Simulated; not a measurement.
# Trial structures of SiCl: starts and ends

Computed with DFT PBE, scalar-relativistic, plane waves, PAW. All cells share a 420 eV cutoff and Γ-centred k meshes spaced at most about 0.3 Å⁻¹ (about 0.25 or finer for metals, 2π included). No spin polarisation in the final relaxations.

Each guess was relaxed in cell and atoms at zero pressure, within the symmetry of its start. These are static total energies at zero pressure. Coordination counts Cl atoms around Si (those within 1.25 times the shortest such distance or 1.15 times the sum of covalent radii; the shortest distance is added where it is long for a bond).

```csv
guess,made from,start group,V start (Å³/atom),end group,V end (Å³/atom),coordination at the end,gap on mesh (eV),E over the lowest end (meV/atom)
1,VP type,P6_3/mmc,17.8,P6_3/mmc,19.1,Si 6 from 2.9 Å,0,0
2,ZnAg type,Pm-3m,19.7,?,?,?,?,?
3,CdPd type,P4/mmm,18.8,P4/mmm,19.5,Si 8 from 3.0 Å,0,173
4,CsH type,Fm-3m,23.7,Fm-3m (rock salt),23.4,Si 6 from 2.9 Å,0,288
```

Guess 2 as it starts:

```
Si Cl
1.0
     3.40220    0.00000    0.00000
     0.00000    3.40220    0.00000
     0.00000    0.00000    3.40220
Si Cl
1 1
Cartesian
  0.0000 0.0000 0.0000
  1.7011 1.7011 1.7011
```

Question: Fill in the missing row: what does this guess relax into, and where does it rank?

Answer: It ends in the caesium chloride type, space group Pm-3m (No. 221), with a = 3.389 Å, 19.5 Å³/atom and no gap. It lies 221 meV/atom over the lowest end, above guess 3 and below guess 4. Counting Cl atoms around Si, this end has Si 8 from 2.9 Å and the lowest (guess 1) has Si 6 from 2.9 Å.

```
Si Cl
1.0
     3.38887    0.00000    0.00000
     0.00000    3.38887    0.00000
     0.00000    0.00000    3.38887
Si Cl
1 1
Direct
  0.00000 0.00000 0.00000
  0.50000 0.50000 0.50000
```

Energies over the elements count from the elements' standard structures at the same level (Cl₂ as a molecule), with no fitted energy shifts.

Question: Is the lowest end bound against the elements?

Answer: No: its formation energy is +0.31 eV/atom. The separate elements lie lower, so it is unstable against them.

In P4/mmm, Pm-3m, Fm-3m an odd number of electrons in the primitive cell allows no gap without spin; a larger cell or a magnetic state could open one. A magnetic state wasn't ruled out in cells without spin, among them P4/mmm, Pm-3m, Fm-3m. Cells relaxed within their symmetry can be saddle points. A lower structure may well exist outside this small set. Some candidate types were left out of the draw beforehand, so a known form may be missing.

None of these ends gives silicon its normal bonding. The shortest Si–Cl contacts, 2.9 to 3.0 Å, are far longer than a covalent Si–Cl bond, so six or eight neighbours mean many weak contacts rather than strong bonding. Coordination alone doesn't set the order either, as the lowest end and the highest, rock salt, are both sixfold. The tetragonal end lies below its cubic caesium chloride parent, which suggests that partly filled Si 3p bands favour the distortion.

The positive formation energy contrasts with the strongly exothermic formation of known silicon chlorides. The likely cause is the choice of dense AB prototypes, which keep silicon from forming four covalent bonds. In a monochloride, it could do so with one terminal chlorine and three Si–Si bonds, as in layered or polymeric subchlorides. The result therefore counts against these packings, not against SiCl as a composition. Even a bound structure would still have to be tested against disproportionation into silicon and SiCl₄.

Run times: 4 of the runs behind this (PBE cell relaxation; inputs of 2 to 4 atoms) took 11 to 60 s of wall time each, on one thread of Arm Neoverse V2. Launch command: `dft run input.yaml --threads 1 --pin off --max-ram 2560MiB --backend cpu --events-out ev --progress --plain --runs-dir out`. The hosts were shared, and the program was a development build.
